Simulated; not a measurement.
**BaAlGeH: a short molecular-dynamics run**

Aim: set BaAlGeH (a slab, 12 atoms, not relaxed) in motion for 60 steps of 0.5 fs under a Nosé-Hoover thermostat at 2000 K, and see how temperature, energy and positions respond.

Method: DFT PBE, plane waves, PAW, scalar-relativistic, no spin polarisation.

## 1. The structure to begin with

The cell holds 12 atoms (Al3Ba3Ge3H3): a = 4.313 Å, b = 5.051 Å, c = 21.676 Å, α = 90.00°, β = 90.00°, γ = 88.98°.

Structure file:

```
CELL_PARAMETERS angstrom
4.31266 0.00000 0.00000
0.08982 5.05047 0.00000
0.00000 0.00000 21.67597
ATOMIC_POSITIONS crystal
Ba 0.11520 0.98691 0.02338
Ba 0.53603 0.03565 0.19267
Ba 0.08506 0.99443 0.36865
Al 0.05731 0.55456 0.14044
Al 0.56706 0.54892 0.30418
Al 0.08662 0.54523 0.46185
Ge 0.61880 0.46697 0.07754
Ge 0.04455 0.48629 0.25497
Ge 0.59898 0.51172 0.40992
H 0.13834 0.88094 0.14374
H 0.60794 0.87095 0.29928
H 0.07161 0.89841 0.47278
```

## 2. Dynamics

File input.yaml:

```yaml
crystal:
  lattice:
    - [4.312665, 0.0, 0.0]
    - [0.089823, 5.050474, 0.0]
    - [0.0, 0.0, 21.675966]
  atoms:
    - { symbol: Ba, position: [0.115203, 0.98691, 0.023376] }
    - { symbol: Ba, position: [0.53603, 0.035645, 0.192669] }
    - { symbol: Ba, position: [0.085063, 0.994426, 0.368649] }
    - { symbol: Al, position: [0.057313, 0.554559, 0.140444] }
    - { symbol: Al, position: [0.567061, 0.548917, 0.304177] }
    - { symbol: Al, position: [0.086616, 0.545234, 0.46185] }
    - { symbol: Ge, position: [0.618804, 0.466967, 0.077537] }
    - { symbol: Ge, position: [0.044549, 0.486287, 0.254972] }
    - { symbol: Ge, position: [0.598977, 0.511723, 0.409918] }
    - { symbol: H, position: [0.138345, 0.880937, 0.143742] }
    - { symbol: H, position: [0.607939, 0.870949, 0.299275] }
    - { symbol: H, position: [0.071605, 0.898409, 0.47278] }
kpoints:
  mp_grid: { grid: [4, 3, 1] }
magnetization:
  spin_polarized: false
scf:
  occupations: { method: gaussian, width: 0.1 }
hamiltonian:
  pseudopotentials: { kind: paw }
  xc: pbe
basis:
  ecutwfc: 420
md:
  timestep: 0.5
  n_steps: 60
  ensemble: nvt_nose_hoover
  temperature: 2000.0
  initial_velocities: maxwell_boltzmann
  seed: 741419
```

Launch:

```
$ dft run input.yaml --threads 2 --pin off --max-ram 2560MiB --backend cpu --events-out ev --progress --plain --runs-dir out
```

The program printed, shortened:

```text
Warning: md: disabling space-group detection — thermal motion breaks the input geometry's symmetry, so no spatial operation reduces the k-mesh or symmetrises the density; time reversal is kept, so that k and −k are solved as one point where they differ and the mesh holds both, and exact [...]
Warning: RAYON_NUM_THREADS=2 ignored (pool sized by the plan → 2); use --threads N
[...]
Pseudopotentials: kind: paw
Pseudopotential: Ba, paw, valence charge 10, recommended cutoff 420 eV (normal), Ba.paw
Pseudopotential: Al, paw, valence charge 3, recommended cutoff 420 eV (normal), Al.paw
Pseudopotential: Ge, paw, valence charge 14, recommended cutoff 420 eV (normal), Ge.paw
Pseudopotential: H, paw, valence charge 1, recommended cutoff 420 eV (normal), H.paw
Functional definition: PBE
[...]
Crystal: 12 atoms, lattice volume = 472.124 Å³
Basis set: ecut = 420 eV, 9225 PW (Γ), exchange–correlation on 60×72×300 points (8 copies of the dense FFT grid, shifted against one another)
Bands: 54, of which v1, the nominal top of the filled ones, is band 42 counted from 1 (41 counted from 0)
Symmetry: 1 space group operations
k-points: 7 of 12 (time reversal used)
[...]
SCF iter   1: F=—  HF=-32395.853146 eV  |F-HF|=—  |Δ(HF+E_count)|=         —  Δρ=3.00e-3  dr2=1.43e0  ethr=1.77e-3  ⟨swp⟩=11.7  Hψ=2035  notcnv=0  defer=1
[...]
md step     0: t =     0.00 fs  T =  2000.0 K  F+E_penalty+E_count = -32395.73118885 eV  E_kin = 2.843720 eV  conserved = -32392.88746887 eV  (10 SCF iters)
[...]
md step     3: t =     1.50 fs  T =  1959.8 K  F+E_penalty+E_count = -32395.67367942 eV  E_kin = 2.786590 eV  conserved = -32392.88709343 eV  (8 SCF iters)
[...]
md step     6: t =     3.00 fs  T =  1937.3 K  F+E_penalty+E_count = -32395.64159561 eV  E_kin = 2.754502 eV  conserved = -32392.88712626 eV  (4 SCF iters)
[...]
md step     9: t =     4.50 fs  T =  1930.0 K  F+E_penalty+E_count = -32395.63164134 eV  E_kin = 2.744235 eV  conserved = -32392.88750498 eV  (4 SCF iters)
[...]
md step    12: t =     6.00 fs  T =  1905.5 K  F+E_penalty+E_count = -32395.59700110 eV  E_kin = 2.709400 eV  conserved = -32392.88780890 eV  (4 SCF iters)
md step    13: t =     6.50 fs  T =  1888.1 K  F+E_penalty+E_count = -32395.57210218 eV  E_kin = 2.684551 eV  conserved = -32392.88780648 eV  (4 SCF iters)
md step    14: t =     7.00 fs  T =  1865.5 K  F+E_penalty+E_count = -32395.53986527 eV  E_kin = 2.652440 eV  conserved = -32392.88773548 eV  (4 SCF iters)
```

## 3. The log goes on

The log, continued, shortened:

```text
md step    15: t =     7.50 fs  T =  1838.5 K  F+E_penalty+E_count = -32395.50138049 eV  E_kin = 2.614154 eV  conserved = -32392.88760018 eV  (3 SCF iters)
[...]
md step    26: t =    13.00 fs  T =  1729.2 K  F+E_penalty+E_count = -32395.34351763 eV  E_kin = 2.458664 eV  conserved = -32392.88685380 eV  (3 SCF iters)
[...]
md step    37: t =    18.50 fs  T =  1894.3 K  F+E_penalty+E_count = -32395.57569895 eV  E_kin = 2.693475 eV  conserved = -32392.88789111 eV  (4 SCF iters)
[...]
md step    48: t =    24.00 fs  T =  1973.3 K  F+E_penalty+E_count = -32395.68282253 eV  E_kin = 2.805773 eV  conserved = -32392.88746165 eV  (3 SCF iters)
[...]
md step    59: t =    29.50 fs  T =  2205.5 K  F+E_penalty+E_count = -32396.00711415 eV  E_kin = 3.135842 eV  conserved = -32392.88740329 eV  (4 SCF iters)
[...]
NSCF: frozen V_eff on 7 k-points
[...]
SCF converged after 9 iterations
Free energy (F): -32395.999374 eV
[...]
E sigma→0 (E₀):  -32395.999368 eV
Entropy (-TS):   -0.000011 eV (-0.001 meV/atom)
Fermi energy:    3.011857 eV
[...]
--- Forces (eV/Å), atoms counted from 1 ---
  atom   1  Ba    -0.12112770     0.11619559     0.17386422
  atom   2  Ba    -0.08691102    -0.81102192    -0.65717380
  atom   3  Ba    -0.60022670     1.10239012    -0.35194857
  atom   4  Al    -0.84578023     0.32425076     0.01514168
  atom   5  Al     0.44475958    -0.09211197     0.39049391
  atom   6  Al    -1.28719295    -0.04823424     0.59898377
  atom   7  Ge     0.77765458    -0.34955080    -1.59054953
  atom   8  Ge     1.10606833     0.31435257    -0.18181743
[...]
--- Band table (eV; the first three rows and the last of 7) ---
[...]
--- MD trajectory: 60 steps, t = 0.0 → 30.0 fs ---
  final state: T = 2200.4 K   F+E_penalty+E_count = -32395.99937395 eV   E_kin = 3.128697 eV
  conserved energy: peak-to-peak 2.024e-3 eV (1.686e-4 eV/atom) over 30.0 fs
```

Run time: 5.9 min. Hardware: 2 threads of Arm Neoverse V1, shared host; peak memory 0.81 GiB.

## 4. Frames and traces

One step in 5; energies are changes from step 0; msd is the mean square displacement from the start, the centre of mass held:

| time (fs) | T (K) | potential energy change (meV/atom) | conserved energy change (meV/atom) | msd H (Å²) | msd Al (Å²) | msd Ge (Å²) | msd Ba (Å²) |
| --- | --- | --- | --- | --- | --- | --- | --- |
| 0.0 | 2000 | 0.0 | 0.00 | 0.000 | 0.000 | 0.000 | 0.000 |
| 2.5 | 1942 | 6.9 | 0.03 | 0.039 | 0.001 | 0.001 | 0.000 |
| 5.0 | 1926 | 8.8 | -0.01 | 0.148 | 0.002 | 0.002 | 0.001 |
| 7.5 | 1839 | 19.2 | -0.01 | 0.306 | 0.005 | 0.005 | 0.001 |
| 10.0 | 1701 | 35.5 | 0.06 | 0.471 | 0.009 | 0.008 | 0.002 |
| 12.5 | 1707 | 34.9 | 0.06 | 0.593 | 0.014 | 0.012 | 0.004 |
| 15.0 | 1849 | 18.1 | -0.01 | 0.667 | 0.020 | 0.017 | 0.005 |
| 17.5 | 1923 | 9.4 | -0.06 | 0.731 | 0.027 | 0.023 | 0.007 |
| 20.0 | 1820 | 21.9 | 0.06 | 0.818 | 0.035 | 0.029 | 0.009 |
| 22.5 | 1853 | 18.2 | 0.07 | 0.931 | 0.043 | 0.036 | 0.011 |
| 25.0 | 2052 | -5.2 | -0.01 | 1.070 | 0.052 | 0.044 | 0.014 |
| 27.5 | 2185 | -20.8 | -0.02 | 1.260 | 0.062 | 0.051 | 0.017 |
| 30.0 | 2200 | -22.3 | 0.02 | 1.528 | 0.073 | 0.059 | 0.020 |

time (fs), T (K) and a bar:
```
      0.0       2000 ##################
      1.5       1960 ################
      2.5       1942 ###############
      4.0       1932 ##############
      5.0       1926 ##############
      6.5       1888 ############
      8.0       1809 #######
      9.0       1748 ####
     10.5       1687 
     11.5       1682 
     13.0       1729 ###
     14.5       1818 ########
     15.5       1877 ###########
     17.0       1925 ##############
     18.5       1894 ############
     19.5       1844 #########
     21.0       1798 #######
     22.0       1824 ########
     23.5       1931 ##############
     25.0       2052 #####################
     26.0       2118 #########################
     27.5       2185 #############################
     28.5       2205 ##############################
     30.0       2200 ##############################
```

## 5. Snapshots as a file

Positions (Å) and forces (eV/Å):

```xyz
12
Lattice="4.313 0.000 0.000 0.090 5.050 0.000 0.000 0.000 21.676" Properties=species:S:1:pos:R:3:forces:R:3 pbc="T T T" time_fs=4.0 T=1932 dE=0.0962
Ba    0.584    4.984    0.491   -0.014    0.141    0.551
Ba    2.339    0.179    4.176    1.186   -0.127    0.215
Ba    0.472    5.026    7.992   -0.444    1.273   -1.320
Al    0.304    2.749    3.035    1.178    0.520    0.383
Al    2.487    2.803    6.592   -1.075    0.204   -0.922
Al    0.428    2.737   10.014    0.231    0.510    0.246
Ge    2.695    2.356    1.707   -1.381    0.176   -1.152
Ge    0.212    2.434    5.525    1.261   -0.373   -0.654
Ge    2.598    2.616    8.892   -0.053   -0.972    1.524
H     0.538    4.579    3.231   -1.001   -0.676   -1.053
H     2.323    4.549    6.403    0.290   -0.232    0.750
H     0.592    4.410   10.130   -0.178   -0.443    1.431
12
Lattice="4.313 0.000 0.000 0.090 5.050 0.000 0.000 0.000 21.676" Properties=species:S:1:pos:R:3:forces:R:3 pbc="T T T" time_fs=7.5 T=1839 dE=0.2298
Ba    0.583    4.983    0.479   -0.076    0.124    0.595
Ba    2.362    0.179    4.176    0.277   -0.364    0.011
Ba    0.486    5.031    7.992   -1.026    1.331   -0.312
Al    0.315    2.705    3.028    1.032    0.740    0.392
Al    2.475    2.831    6.587   -1.179    0.401   -0.814
Al    0.433    2.724   10.018   -0.224   -0.502    0.165
Ge    2.678    2.354    1.727   -1.443    0.160   -1.264
Ge    0.194    2.414    5.523    1.142   -0.278   -0.590
Ge    2.570    2.642    8.901    0.444   -1.062    1.192
H     0.298    4.613    3.203    0.162   -0.625   -0.794
H     2.029    4.663    6.413    1.069   -0.758    0.236
H     0.750    4.249   10.198   -0.176    0.834    1.183
12
Lattice="4.313 0.000 0.000 0.090 5.050 0.000 0.000 0.000 21.676" Properties=species:S:1:pos:R:3:forces:R:3 pbc="T T T" time_fs=11.0 T=1680 dE=0.4565
Ba    0.582    4.982    0.466   -0.134    0.099    0.601
Ba    2.384    0.178    4.176   -0.439   -0.421    0.148
Ba    0.498    5.037    7.991   -1.594    1.409    0.731
Al    0.330    2.665    3.023    0.810    0.864    0.301
Al    2.457    2.860    6.578   -1.127    0.297   -0.647
Al    0.438    2.709   10.022   -0.517   -0.313    0.269
Ge    2.660    2.352    1.746   -1.424    0.076   -1.346
Ge    0.177    2.394    5.520    1.065   -0.231   -0.553
Ge    2.544    2.666    8.911    0.853   -1.092    0.815
H     0.074    4.574    3.081    1.077   -0.603   -0.626
H     1.859    4.691    6.448    1.744   -0.922   -0.578
H     0.886    4.171   10.406   -0.314    0.837    0.882
12
Lattice="4.313 0.000 0.000 0.090 5.050 0.000 0.000 0.000 21.676" Properties=species:S:1:pos:R:3:forces:R:3 pbc="T T T" time_fs=15.0 T=1849 dE=0.2174
Ba    0.580    4.982    0.453   -0.156    0.078    0.514
Ba    2.410    0.176    4.177   -0.392   -0.459   -0.074
Ba    0.511    5.045    7.991   -1.416    1.391    0.617
Al    0.353    2.624    3.019    0.566    0.888    0.107
Al    2.432    2.895    6.564   -0.843   -0.085   -0.482
Al    0.441    2.692   10.030   -0.372    1.010    1.098
Ge    2.636    2.351    1.765   -1.277   -0.061   -1.402
Ge    0.161    2.371    5.515    1.009   -0.225   -0.512
Ge    2.515    2.691    8.925    1.206   -1.026    0.495
H    -0.036    4.445    2.856    1.108   -0.392   -0.151
H     1.904    4.595    6.417    1.374   -0.592   -0.274
H     0.989    4.180   10.761   -0.808   -0.526    0.063
12
Lattice="4.313 0.000 0.000 0.090 5.050 0.000 0.000 0.000 21.676" Properties=species:S:1:pos:R:3:forces:R:3 pbc="T T T" time_fs=19.0 T=1870 dE=0.1907
Ba    0.579    4.982    0.440   -0.095    0.112    0.232
Ba    2.435    0.174    4.177   -0.071   -0.527   -0.566
Ba    0.522    5.055    7.992   -0.914    1.228   -0.114
Al    0.378    2.588    3.015    0.365    0.640   -0.055
Al    2.402    2.929    6.548   -0.245   -2.025   -0.162
Al    0.441    2.680   10.043   -0.501    1.435    1.871
Ge    2.609    2.349    1.780   -0.950   -0.201   -1.404
Ge    0.146    2.347    5.509    1.044   -0.230   -0.436
Ge    2.488    2.714    8.939    1.501   -0.942    0.291
H     0.017    4.259    2.611    0.561    0.099    0.599
H     2.148    4.433    6.349    0.197    1.486    0.359
H     0.974    4.120   11.127   -0.892   -1.075   -0.616
12
Lattice="4.313 0.000 0.000 0.090 5.050 0.000 0.000 0.000 21.676" Properties=species:S:1:pos:R:3:forces:R:3 pbc="T T T" time_fs=22.5 T=1853 dE=0.2183
Ba    0.577    4.981    0.429   -0.050    0.185    0.018
Ba    2.456    0.172    4.177    0.000   -0.529   -0.908
Ba    0.531    5.065    7.992   -0.840    1.154   -0.413
Al    0.402    2.559    3.012    0.135    0.195   -0.034
Al    2.373    2.949    6.533   -0.291   -2.471    0.023
Al    0.439    2.676   10.063   -0.770    1.384    2.257
Ge    2.584    2.347    1.792   -0.500   -0.307   -1.403
Ge    0.135    2.325    5.503    1.158   -0.135   -0.358
Ge    2.468    2.733    8.953    1.688   -0.841    0.131
H     0.138    4.107    2.466    0.165    0.624    0.915
H     2.403    4.451    6.329    0.022    1.864    0.678
H     0.852    3.938   11.377   -0.718   -1.124   -0.906
12
Lattice="4.313 0.000 0.000 0.090 5.050 0.000 0.000 0.000 21.676" Properties=species:S:1:pos:R:3:forces:R:3 pbc="T T T" time_fs=26.0 T=2118 dE=-0.1556
Ba    0.576    4.981    0.417   -0.069    0.197    0.012
Ba    2.478    0.169    4.175   -0.056   -0.604   -1.081
Ba    0.540    5.075    7.993   -0.855    1.114   -0.522
Al    0.427    2.531    3.009   -0.262   -0.114    0.062
Al    2.344    2.960    6.518    0.014   -0.573    0.033
Al    0.434    2.678   10.093   -1.106    0.877    2.072
Ge    2.558    2.344    1.801    0.073   -0.364   -1.450
Ge    0.126    2.304    5.497    1.198    0.082   -0.288
Ge    2.450    2.750    8.966    1.771   -0.709    0.020
H     0.280    4.028    2.423   -0.028    1.026    0.873
H     2.657    4.660    6.389   -0.300   -0.186    0.959
H     0.646    3.628   11.525   -0.380   -0.747   -0.688
12
Lattice="4.313 0.000 0.000 0.090 5.050 0.000 0.000 0.000 21.676" Properties=species:S:1:pos:R:3:forces:R:3 pbc="T T T" time_fs=30.0 T=2200 dE=-0.2682
Ba    0.574    4.982    0.405   -0.121    0.116    0.174
Ba    2.503    0.166    4.173   -0.087   -0.811   -0.657
Ba    0.548    5.089    7.992   -0.600    1.102   -0.352
Al    0.453    2.498    3.005   -0.846    0.324    0.015
Al    2.311    2.969    6.501    0.445   -0.092    0.390
Al    0.422    2.684   10.138   -1.287   -0.048    0.599
Ge    2.528    2.341    1.808    0.778   -0.350   -1.591
Ge    0.118    2.279    5.489    1.106    0.314   -0.182
Ge    2.433    2.768    8.982    1.702   -0.581    0.008
H     0.440    4.076    2.500   -0.119    0.778    0.823
H     2.899    4.889    6.579   -0.926   -0.748    0.128
H     0.359    3.177   11.615   -0.045   -0.006    0.644
```

## 6. Results

| quantity | value |
| --- | --- |
| length | 60 steps of 0.5 fs |
| temperature, first and last step | 2000 and 2200 K |
| temperature, second half | mean 1981 K, from 1798 to 2207 K |
| potential energy, second half | +3 meV/atom from the start |
| largest change of the conserved energy | 0.11 meV/atom |
| mean square displacement, second half | H 0.985, Al 0.044, Ge 0.037, Ba 0.012 Å² |

In words: Against a set 2000 K the second half averages 1981 K, going from 1849 to 2200 K over that half. The conserved energy strays from its start by at most 0.11 meV/atom, under 0.1 % of the mean kinetic energy, which is good for a step of 0.5 fs. By the end 1 of 12 atoms (1 H) stand more than 1.39 Å from where they began, which a hop or a large turn of a group can both give. A run of 30 fs with 12 atoms shows the motion but fixes no equilibrium value. The nuclei move classically, without zero-point motion, which matters most for hydrogen.
